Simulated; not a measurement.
# YbHCl, settings compared

Run with:

```bash
dft run input.yaml --threads 1 --pin off --max-ram 2560MiB --backend cpu --events-out ev --progress --plain --runs-dir out
```

input.yaml:

```yaml
crystal:
  lattice:
    - [3.96667686, 0.0, 0.0]
    - [0.0, 3.96667686, 0.0]
    - [0.0, 0.0, 6.79761927]
  atoms:
    - { symbol: Yb, position: [0.0, 0.5, 0.155] }
    - { symbol: Yb, position: [0.5, 0.0, 0.845] }
    - { symbol: H, position: [0.0, 0.0, 0.0] }
    - { symbol: H, position: [0.5, 0.5, 0.0] }
    - { symbol: Cl, position: [0.0, 0.5, 0.68] }
    - { symbol: Cl, position: [0.5, 0.0, 0.32] }
  symmetry: { tolerance: 0.0003 }
kpoints:
  mp_grid: { grid: [5, 5, 3], shift: [0, 0, 0] }
magnetization:
  spin_polarized: false
scf:
  occupations: { method: fermi_dirac }
hamiltonian:
  pseudopotentials: { kind: paw }
  xc: r2scan
basis:
  ecutwfc: 500
output:
  forces: true
  stress: true
  eigenvalues: true
  write_density: true
  write_potential: true
  elf: true
  volumetric_format: npy
```

Origin of the cell: a known structure type with other elements, at an estimated volume, so it need not be a known compound.

The smearing width isn't typed, so it takes its default of 0.1 eV.

Output of this run (shortened):

```
SCF iter   1: F=—  HF=-29820.435117 eV  Δρ=2.61e-2  dr2=5.91e-1  dr2_τ=1.75e-2
SCF iter   2: F=—  HF=-29820.829965 eV  Δρ=5.39e-2  dr2=2.34e0  dr2_τ=2.30e-2  defer=4  recentre
SCF iter   3: F=—  HF=-29820.364596 eV  Δρ=1.24e-2  dr2=1.40e-1  dr2_τ=4.33e-4
SCF iter   4: F=—  HF=-29820.327835 eV  Δρ=1.68e-3  dr2=2.78e-3  dr2_τ=1.48e-4  defer=2
SCF iter   5: F=—  HF=-29820.328593 eV  Δρ=1.65e-3  dr2=3.56e-3  dr2_τ=1.50e-4  defer=2
SCF iter   6: F=—  HF=-29820.327986 eV  Δρ=8.28e-4  dr2=5.64e-4  dr2_τ=6.36e-6  defer=2
SCF iter   7: F=—  HF=-29820.327911 eV  Δρ=1.31e-4  dr2=2.84e-5  dr2_τ=1.50e-6  defer=2
SCF iter   8: F=—  HF=-29820.327908 eV  Δρ=4.86e-5  dr2=2.26e-6  dr2_τ=2.78e-7  defer=2
SCF iter   9: F=—  HF=-29820.327908 eV  Δρ=2.23e-5  dr2=4.64e-7  dr2_τ=2.99e-9  defer=2
SCF iter  10: F=-29820.327907 eV  HF=-29820.327907 eV  Δρ=3.38e-6  dr2=1.19e-8  dr2_τ=7.68e-10
SCF 1 converged in 10 iterations: F = -29820.327907 eV  dr2 = 1.19e-8
SCF converged after 10 iterations
Free energy (F): -29820.327907 eV
Harris-Foulkes:  -29820.327907 eV  (|F-HF|=1.14e-8)
Internal energy: -29820.322636 eV  (E = F + TS)
E sigma→0 (E₀):  -29820.325272 eV
Entropy (-TS):   -0.005272 eV (-0.879 meV/atom)
Fermi energy:    11.432270 eV
--- Per-component energies (eV) ---
  E_band       = -4.129888
  E_kinetic    = 1058.065901
  E_local      = -14250.683253  (includes V_loc(G=0)·N_el)
  E_nonlocal   = 1169.199104
  E_hartree    = 6249.567818
  E_xc         = -548.394030
  E_vxc        = -752.942362  (∫ρ·V_xc dr)
  E_paw        = -16072.321391  (= ΣΔE_a)
  E_vpaw       = 230.001499  (= ΣTr[D̂ρ^β])
  E_aug_tail   = -0.000829  (compensation charges beyond the density's cutoff)
  E_vtau       = 43.082990  (kinetic-family band-sum trace: ∫τ·v_τ [+ j·A + Jᵃ·Aᵃ] dr)
  E_ewald      = -7427.181554
  E_core_change = 1.425599  (= ΣΔE_core)
  E_smearing   = -0.005272  (= −TS)
  Σ components = -29820.327907   (vs F -29820.327907, Δ=0.00e0)
--- Forces (eV/Å), atoms counted from 1 ---
  atom   1  Yb    -0.000000     0.000000     0.812234
  atom   2  Yb    -0.000000     0.000000    -0.812234
  atom   3  H      0.000000     0.000000    -0.000000
  atom   4  H      0.000000     0.000000     0.000000
  atom   5  Cl     0.000000     0.000000    -0.182671
  atom   6  Cl     0.000000     0.000000     0.182671
  max |Σ_I F_I| component: 1.11e-16 eV/Å
--- Stress (GPa, compression-positive) ---
       -3.362095       0.000000       0.000000
        0.000000      -3.362095       0.000000
        0.000000       0.000000       0.562462
  P = ⅓ Tr σ = -2.0539 GPa (-20.539 kbar)
```

The same input was run again with these changes:

1. `scf.initial_density.chi_scale` default → 0.1; `basis.xc_grid` default → 3; `kpoints.mp_grid.grid` [5, 5, 3] → [2, 2, 1]
2. `scf.lower_state_search` default → light; `scf.eigensolver.kind` default → davidson
3. `scf.occupations.method` fermi_dirac → tetrahedron
4. `magnetization` { spin_polarized: false } → { spin_polarized: true, spin_orbit: true }; `hamiltonian.pseudopotentials` { kind: paw } → { kind: nc }; `scf.max_iter` default → 60; typed moments: none

```json
{"run": "base", "end": "converged", "SCF iterations": "10", "P (GPa)": "-2.05", "max force component (eV/Å)": "0.812", "moment (μB)": "–", "ΔE(σ→0) (meV/atom)": "0"}
{"run": "1", "end": "converged", "SCF iterations": "13", "P (GPa)": "-0.72", "max force component (eV/Å)": "0.890", "moment (μB)": "–", "ΔE(σ→0) (meV/atom)": "54.35"}
{"run": "2", "end": "converged", "SCF iterations": "11", "P (GPa)": "-2.05", "max force component (eV/Å)": "0.812", "moment (μB)": "–", "ΔE(σ→0) (meV/atom)": "0.00"}
{"run": "3", "end": "converged", "SCF iterations": "11", "P (GPa)": "-2.06", "max force component (eV/Å)": "0.812", "moment (μB)": "–", "ΔE(σ→0) (meV/atom)": "-0.32"}
{"run": "4", "end": "input refused", "SCF iterations": "0", "P (GPa)": "–", "max force component (eV/Å)": "–", "moment (μB)": "–", "ΔE(σ→0) (meV/atom)": "–"}
```

Energies are compared only where functional, datasets, charge and starting cell are the same.

Not properties of the system: run 1 (too coarse or loose: `kpoints.mp_grid.grid` = [2, 2, 1]).

Caveats of the base run: f shells without a U or exact exchange are poorly placed; no spin-orbit coupling, though heavy elements are present.

Run 3: forces and stress under tetrahedra may miss the slope of the energy.

The base run ran for 6 s on 1 thread of Intel(R) Xeon(R) 6975P-C (Granite Rapids), on a shared host, peak memory 0.69 GiB, from the program's own first density.
